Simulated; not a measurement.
Theory: DFT PBE, scalar-relativistic, plane waves, PAW. Settings: cutoff 420 eV, Γ-centred meshes spaced at most about 0.3 Å⁻¹, and about 0.25 Å⁻¹ or finer for metals (2π included), Gaussian smearing. No spin polarisation.

These are static total energies at zero pressure.

Question: Order these relaxed structures of LaNb2N3 by energy, lowest first, with the energy over the lowest of them.
A.

```
La Nb N
1.0
     3.48354    0.00000    0.00000
     0.00000    3.48354    0.00000
     0.00000    0.00000    6.64082
La Nb N
1 2 3
Direct
  0.00000 0.00000 0.00000
  0.50000 0.50000 0.67165
  0.50000 0.50000 0.32836
  0.00000 0.00000 0.60932
  0.00000 0.00000 0.39068
  0.50000 0.50000 0.00000
```

B.

```
La Nb N
1.0
     2.90042    0.00000    0.00000
     0.00000    2.90042    0.00000
     0.00000    0.00000    9.32607
La Nb N
1 2 3
Direct
  0.50000 0.50000 0.19127
  0.00000 0.00000 0.84783
  0.50000 0.50000 0.52223
  0.00000 0.00000 0.63896
  0.00000 0.00000 0.38022
  0.50000 0.50000 0.91949
```

C.

```
La Nb N
1.0
     2.75177   -5.21352    0.00000
     2.75177    5.21352    0.00000
     0.00000    0.00000    3.19488
La Nb N
1 2 3
Direct
  0.00000 0.00000 0.00000
  0.50000 0.00000 0.50000
  0.00000 0.50000 0.50000
  0.76095 0.23905 0.00000
  0.23905 0.76095 0.00000
  0.50000 0.50000 0.50000
```

D.

```
La Nb N
1.0
     5.65386    0.00000    0.00000
    -2.82693    4.89638    0.00000
     0.00000    0.00000    2.89347
La Nb N
1 2 3
Direct
  0.00000 0.00000 0.00000
  0.33333 0.66667 0.00000
  0.66667 0.33333 0.00000
  0.50000 0.00000 0.50000
  0.50000 0.50000 0.50000
  0.00000 0.50000 0.50000
```

Answer: D (0 meV/atom), B (43 meV/atom), C (460 meV/atom), A (518 meV/atom). Forms: D P6/mmm; B P4mm; C Cmmm; A P4/mmm. Counting N atoms around La and Nb (those within 1.25 times the shortest such distance or 1.15 times the sum of covalent radii; a plus sign parts nearer from farther groups; a slash parts the counts of unlike sites): D has La 12, Nb 6; B has La 5, Nb 1+4/8; C has La 2+4, Nb 4; A has La 6, Nb 1+4. A holds N–N pairs (shortest 1.45 Å) (bonds between like non-metal atoms; other contacts aren't counted). All come from invented guesses.

Cells relaxed within their symmetry can be saddle points. Some candidate types were left out of the draw beforehand, so a known form may be missing.
